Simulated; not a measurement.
Theory: DFT PBE, scalar-relativistic, plane waves, PAW. Settings: cutoff 420 eV, Γ-centred meshes spaced at most about 0.3 Å⁻¹ (2π included), Gaussian smearing. No spin polarisation.

All energies are static (0 K, no zero-point motion).

Two forms of ScAl₅N₆ were relaxed alike.

A. Space group P-3m1 (No. 164), trigonal, a = 2.937 Å, c = 14.378 Å. Sc has 6 N at 2.17 Å, 6 Sc at 2.94 Å and 6 Al at 3.02 Å; Al on a site of symmetry 3m is surrounded by 6 N at 2.04–2.06 Å, 9 Al at 2.90–2.94 Å and 3 Sc at 3.02 Å; Al on a second site of symmetry 3m has 6 N at 2.06 Å; Al on a site of symmetry -3m is surrounded by 6 N at 2.06 Å; around N on its first site lie 3 Al at 2.04 Å and 3 Sc at 2.17 Å; 2 more sites not described.

B. Space group P4/mmm (No. 123), tetragonal, a = 2.960 Å, c = 12.390 Å. Sc is surrounded by 4 N at 2.09 Å, 2 N at 2.22 Å, 4 Sc at 2.96 Å and 8 Al at 3.04 Å; Al on a site of symmetry 4mm has 6 N at 2.00–2.20 Å, 8 Al at 2.90–2.96 Å and 4 Sc at 3.04 Å; around Al on a second site of symmetry 4mm lie 6 N at 1.99–2.09 Å; Al on a site of symmetry 4/mmm has 6 N at 2.00–2.09 Å; N on a site of symmetry 4mm has 6 Al at 2.00–2.09 Å; 3 more sites not described.

**Question.** Which placement of the atoms is lower in energy, and by how much?

**Answer.** A is lower, by 22 meV/atom. The two share one framework of sites and differ in which element sits where. A has Sc and Al ordered on rock salt sites, space group P-3m1 (No. 164), 9.0 Å³/atom and a gap of 1.19 eV on its mesh; B has Sc and Al ordered on rock salt sites, space group P4/mmm (No. 123), 9.0 Å³/atom and a gap of 0.74 eV. Counting N atoms around Al and Sc (those within 1.25 times the shortest such distance or 1.15 times the sum of covalent radii, 1.27 where that leaves under three), A and B both have Sc 6, Al 6. Both come from invented guesses.

Kohn–Sham gaps at this level usually fall short of measured ones. Cells relaxed within their symmetry can be saddle points.
